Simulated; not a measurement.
Computed with an electronic-structure code, DFT PBE, scalar-relativistic, plane waves, PAW. All cells share a 420 eV cutoff and Γ-centred k meshes spaced at most about 0.3 Å⁻¹ (about 0.25 or finer for metals, 2π included). No spin polarisation.

These are static total energies at zero pressure.

Two forms of Si4BN3 were relaxed alike.

1.

Space group P3m1 (No. 156). a = 2.741 Å, b = 2.741 Å, c = 16.559 Å, α = 90.00°, β = 90.00°, γ = 120.00°
```tsv
atom	site	symmetry	x	y	z
Si	1c	3m.	0.6667	0.3333	0.4835
Si	1c	3m.	0.6667	0.3333	0.3370
Si	1b	3m.	0.3333	0.6667	0.0550
Si	1b	3m.	0.3333	0.6667	0.2016
B	1a	3m.	0.0000	0.0000	0.7712
N	1b	3m.	0.3333	0.6667	0.7712
N	1a	3m.	0.0000	0.0000	0.5222
N	1a	3m.	0.0000	0.0000	0.0163
```

2.

Space group I-42m (No. 121). a = 4.360 Å, b = 4.360 Å, c = 8.727 Å, α = 90.00°, β = 90.00°, γ = 90.00°
```tsv
atom	site	symmetry	x	y	z
Si	8i	..m	0.7459	0.2541	0.1279
B	2a	-42m	0.0000	0.0000	0.0000
N	4d	-4..	0.0000	0.5000	0.2500
N	2b	-42m	0.5000	0.5000	0.0000
```

Task: Which would you expect to be lower, and how large is the difference?

Result: Cell 1 is lower, by 104 meV/atom. Cell 1 has space group P3m1 (No. 156), 13.5 Å³/atom and no gap on its mesh; cell 2 has space group I-42m (No. 121), 10.4 Å³/atom and no gap. The shortest distance is 1.58 Å (B–N) in cell 1 and 1.87 Å (Si–N) in cell 2. Cell 1 holds Si–Si pairs (shortest 2.43 Å); in cell 2 the shortest Si–Si distance is 3.03 Å. In cell 1, around Si on its first site lie 3 N at 1.71 Å and 1 Si at 2.43 Å; B has 3 N at 1.58 Å; around N on its first site lie 3 B at 1.58 Å; 5 more sites not described. In cell 2, around Si lie 3 N at 1.87–1.88 Å and 1 B at 1.92 Å; B is surrounded by 4 Si at 1.92 Å; N on a site of symmetry -4 is surrounded by 4 Si at 1.87 Å; 1 more site not described. Both come from invented guesses.

Weakly bound directions are ill-defined at this level, which has no dispersion term (P3m1), and this can change margins and order among such cells. Cells relaxed within their symmetry can be saddle points.
